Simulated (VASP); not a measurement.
Input of a VASP 6.6.1 run:

Contents of INCAR:

```
PREC = Accurate ; ENCUT = 700
EDIFF = 1E-6 ; ISMEAR = 1
SIGMA = 0.1 ; LREAL = False
LASPH = True ; NELM = 100
ALGO = Normal ; ISIF = 2
LWAVE = False ; LCHARG = True
GGA = PE ; LVHAR = True
```

The input KPOINTS:

```
regular mesh
0
Gamma
  18 18 18
```

File POSCAR:

```
VN                                      
1.0
   -0.0000000000      2.0592018908      2.0592018908
    2.0592018908     -0.0000000000      2.0592018908
    2.0592018908      2.0592018908     -0.0000000000
  V               N             
     1     1
Direct
     0.0000000000000000    0.0000000000000000    0.0000000000000000
     0.5000000000000000    0.5000000000000000    0.5000000000000000
```

Potentials or basis: VASP PAW PBE potentials, release 64 (V_sv, N).

Command:

```console
$ cat potpaw_PBE.64/V_sv/POTCAR potpaw_PBE.64/N/POTCAR > POTCAR
$ mpirun -np 1 vasp_std > vasp.out
```

Question: Estimate the pressure.

Answer: 0.1 GPa.

Caveat: the run has no spin polarisation.

The VASP run behind this (2 atoms in its input) took 38 s of wall time on one MPI rank of Intel Xeon 6975P-C (Granite Rapids). The host was shared, so the time is rough.
